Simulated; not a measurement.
**Settings compared: Sn$_{2}$F$_{3}$**

Input:

```yaml
crystal:
  lattice:
    - [0.0, 3.487528, 0.0]
    - [7.012721, -1.743764, 0.0]
    - [1.591544, 0.0, -6.464989]
  atoms:
    - { symbol: Sn, position: [0.0905, 0.181, 0.2054] }
    - { symbol: Sn, position: [0.9095, 0.819, 0.7946] }
    - { symbol: Sn, position: [0.65866, 0.31732, 0.68598] }
    - { symbol: Sn, position: [0.34134, 0.68268, 0.31402] }
    - { symbol: F, position: [0.1645, 0.329, 0.8902] }
    - { symbol: F, position: [0.8355, 0.671, 0.1098] }
    - { symbol: F, position: [0.1733, 0.3466, 0.4368] }
    - { symbol: F, position: [0.8267, 0.6534, 0.5632] }
    - { symbol: F, position: [0.4959, 0.9918, 0.7434] }
    - { symbol: F, position: [0.5041, 0.0082, 0.2566] }
  symmetry: { tolerance: 0.0003 }
kpoints:
  mp_grid: { grid: [5, 5, 3], shift: [0, 0, 0] }
magnetization:
  spin_polarized: false
scf:
  occupations: { method: fermi_dirac }
hamiltonian:
  pseudopotentials: { kind: paw }
  xc: pbe
basis:
  ecutwfc: 420
output:
  forces: true
  stress: true
  eigenvalues: true
```

The command:

```bash
dft run input.yaml --threads 1 --pin off --max-ram 2560MiB --backend cpu --events-out ev --progress --plain --runs-dir out
```

Origin of the cell: a known structure type with other elements, at an estimated volume, so it need not be a known compound.

The smearing width isn't typed, so it takes its default of 0.1 eV.

Output of this run (shortened):

```
Pseudopotentials: kind: paw
Pseudopotential: Sn, paw, valence charge 14, recommended cutoff 420 eV (normal), Sn.paw
Pseudopotential: F, paw, valence charge 7, recommended cutoff 420 eV (normal), F.paw
Functional definition: PBE
  exchange = pbe_x(kappa = kappa, mu = beta*pi^2/3)
  correlation = pbe_c(beta = beta)
Crystal: 10 atoms, lattice volume = 158.115 Å³
Basis set: ecut = 420 eV, 3081 PW (Γ), exchange–correlation on 48×100×90 points (8 copies of the dense FFT grid, shifted against one another)
Bands: 59, of which v1, the nominal top of the filled ones, is band 49 counted from 1 (48 counted from 0)
Symmetry: 4 space group operations
Space group: C2/m (ITA 12), of the structure as read, at distance tolerance 1.6e-3 Å
k-points: 24 of 75
[… 4 lines left out …]
Initial density: superposition of atomic densities (neutral atoms: chi_scale 0, normalization atom), corrected by the library's trained network
Functional: x = pbe(κ = 0.804, μ = 0.219515), c = pbe(β = 0.066725)
SCF iter   1: F=—  HF=-28941.487130 eV  Δρ=7.15e-3  dr2=1.51e-1  defer=3
SCF iter   2: F=—  HF=-28941.469163 eV  Δρ=4.41e-3  dr2=4.13e-2  defer=14
SCF iter   3: F=—  HF=-28941.461814 eV  Δρ=1.53e-3  dr2=1.12e-2  defer=14
SCF iter   4: F=—  HF=-28941.459753 eV  Δρ=6.17e-4  dr2=1.34e-3  defer=14
SCF iter   5: F=—  HF=-28941.459581 eV  Δρ=1.29e-4  dr2=9.22e-5  defer=14
SCF iter   6: F=—  HF=-28941.459528 eV  Δρ=3.64e-5  dr2=3.76e-6  defer=14
SCF iter   7: F=—  HF=-28941.459529 eV  Δρ=1.62e-5  dr2=6.42e-7  defer=14
SCF iter   8: F=-28941.459529 eV  HF=-28941.459529 eV  Δρ=6.15e-6  dr2=9.00e-8
SCF 1 converged in 8 iterations: F = -28941.459529 eV  dr2 = 9.00e-8
SCF converged after 8 iterations
Free energy (F): -28941.459529 eV
Harris-Foulkes:  -28941.459529 eV  (|F-HF|=3.38e-8)
Internal energy: -28941.311332 eV  (E = F + TS)
E sigma→0 (E₀):  -28941.385430 eV
Entropy (-TS):   -0.148197 eV (-14.820 meV/atom)
Fermi energy:    11.152920 eV
--- Per-component energies (eV) ---
  E_band       = -513.579570
  E_kinetic    = 2013.305985
  E_local      = -7215.841904  (includes V_loc(G=0)·N_el)
  E_nonlocal   = 309.952847
  E_hartree    = 3592.169548
  E_xc         = -2022.337086
  E_vxc        = -1013.416641  (∫ρ·V_xc dr)
  E_paw        = -17733.363729  (= ΣΔE_a)
  E_vpaw       = -1791.927134  (= ΣTr[D̂ρ^β])
  E_aug_tail   = 0.012266  (compensation charges beyond the density's cutoff)
  E_ewald      = -7885.209260
  E_smearing   = -0.148197  (= −TS)
  Σ components = -28941.459529   (vs F -28941.459529, Δ=0.00e0)
--- Forces (eV/Å), atoms counted from 1 ---
  atom   1  Sn     0.857737     0.000000     0.109134
  atom   2  Sn    -0.857737     0.000000    -0.109134
  atom   3  Sn     0.089221     0.000000    -0.025202
[… 2 lines left out …]
  atom   6  F     -1.082264     0.000000    -0.634715
  atom   7  F      0.071133     0.000000    -0.665224
  atom   8  F     -0.071133     0.000000     0.665224
  atom   9  F      1.211530     0.000000     0.510080
  atom  10  F     -1.211530     0.000000    -0.510080
  max |Σ_I F_I| component: 0.00e0 eV/Å
--- Stress (GPa, compression-positive) ---
       31.798345       0.000000       1.755851
        0.000000      38.123933       0.000000
        1.755850       0.000000      30.677226
  P = ⅓ Tr σ = 33.5332 GPa (335.332 kbar)
```

The same input was run again with these changes:

1. `scf.algorithm` default → density_mixing
2. `scf.mixing.preconditioner` default → local_kerker; `scf.algorithm` default → density_mixing
3. `scf.algorithm` default → density_mixing; `hamiltonian.xc` pbe → rpbe
4. `accuracy` default → high; `scf.convergence.dr2_threshold` default → 1.0e-11

```csv
run,end,SCF iterations,P (GPa),max force component (eV/Å),moment (μB),ΔE(σ→0) (meV/atom)
base,converged,8,33.53,1.212,–,0
1,converged,8,33.53,1.212,–,0.00
2,converged,8,33.53,1.211,–,0.00
3,converged,8,36.81,1.276,–,–
4,converged,13,33.53,1.211,–,0.00
```

Energies are compared only where functional, datasets, charge and starting cell are the same.

Caveats of the base run: no spin, though holes on the anions or broken bonds may carry moments; the given cell is far from equilibrium, with atoms too close or a volume far off; the k mesh is coarse if the cell is a metal.

Run 3: forces of this functional can be a tenth off on datasets made under PBE.

Time of the base run: 8.1 s on 1 thread of Intel(R) Xeon(R) 6975P-C (Granite Rapids) (shared host), peak memory 0.51 GiB, from the program's own first density.
